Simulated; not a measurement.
# Structures of TiTe3: which is lowest?

Plane-wave DFT with scalar-relativistic PAW potentials, cutoff 420 eV, Γ-centred meshes chosen by cell and gap, Gaussian smearing with energies taken to zero width. Every cell was relaxed (cell and atoms) in a run of its own, within the symmetry of its start. Functional: PBE.

Relaxed structures (starts from databases or built by putting these elements on another compound's sites):
A. P6/mmm, 4 atoms in the computed cell, a = 5.226 Å, c = 5.318 Å; sites (symmetry × multiplicity) Ti 6/mmm × 1, Te -6m2 × 2 + 6/mmm × 1; start: built
B. Pm-3m, 4 atoms in the computed cell, a = 5.367 Å; sites (symmetry × multiplicity) Ti m-3m × 1, Te 4/mm.m × 3; start: built
C. P6_3/mmc, 8 atoms in the computed cell, a = 11.666 Å, c = 3.026 Å; sites (symmetry × multiplicity) Ti -6m2 × 2, Te mm2 × 6; start: built

Question: Rank them by energy. Could pressure change the order?

Answer:
| structure | group | E − E(lowest) (meV/atom) | V (Å³/atom) | gap on mesh (eV) |
| --- | --- | --- | --- | --- |
| C | P6_3/mmc | 0.0 | 44.58 | 0.00 |
| B | Pm-3m | 193 | 38.66 | 0.00 |
| A | P6/mmm | 229 | 31.45 | 0.00 |

C is lowest, 193 meV/atom under B. A is denser by 13.13 Å³/atom, so pressure favours it: ΔE/ΔV, with ΔE in eV and 1 eV/Å³ = 160.2 GPa, gives about 2.8 GPa for equal enthalpy if both cells were rigid, a rough figure since the two compress differently. Other structures may lie lower than all of these, and vibrations aren't counted.

Spin-orbit coupling is left out, which matters for the bands of heavy elements.

Timing: 3 timed runs behind this (PBE cell relaxation; inputs of 4 to 8 atoms) needed 51 s to 15 min of wall time each, on one thread of Arm Neoverse V2. Launch command: `dft run input.yaml --threads 1 --pin off --max-ram 2560MiB --backend cpu --events-out ev --progress --plain --runs-dir out`. The hosts were shared, and the program was a development build.
